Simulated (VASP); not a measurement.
Lu2Se3:

```
Lu Se
1.0
     4.05058    0.00000    0.00000
    -2.02529    3.50791    0.00000
     0.00000    0.00000   10.60520
Lu Se
2 3
Cartesian
  2.0253 1.1693 1.8579
  0.0000 2.3386 8.7473
  2.0253 1.1693 7.3811
  0.0000 2.3386 3.2241
  0.0000 0.0000 0.0000
```

The cell was built by a generator and needn't be a form met in nature.

Base run:

| Property | Result |
| --- | --- |
| Program | VASP 6.6.1 |
| Functional | PW91 |
| Potentials or basis | VASP PAW PBE potentials, release 64 (Lu, Se) |
| Cutoff | 520 eV |
| k mesh | 6 × 6 × 3 |
| Occupations | fermi-dirac, width 0.05 eV |
| Spin | no spin polarisation |

Its results: band gap on the k mesh 1.92 eV, indirect (least direct gap 2.55 eV); pressure 0.2 GPa; largest force 0.024 eV/Å.

Q: The run is repeated on the same cell with these changes: functional from PW91 to AM05. What comes out?

A: Band gap on the k mesh 1.88 eV, indirect (least direct gap 2.49 eV); pressure -1.9 GPa; largest force 0.249 eV/Å.

AM05 binds more tightly than PW91, so the same cell stands under less pressure.

Caveats: the PAW data sets were made with another functional, which shifts forces and pressure a little; spin-orbit coupling is left out, which moves the levels of the heavy elements; this functional lacks dispersion, which binds the layers, so the pressure and a relaxed spacing across them are unreliable.

Wall-clock times with 5 atoms in the input: PW91 band structure, 9.3 min; AM05 band structure, 9.6 min. They ran on one MPI rank of Intel Xeon Platinum 8488C (Sapphire Rapids). Launch command: `mpirun -np 1 vasp_std > vasp.out`. Each time covers all that its run computed. The hosts were shared, so the times are rough.
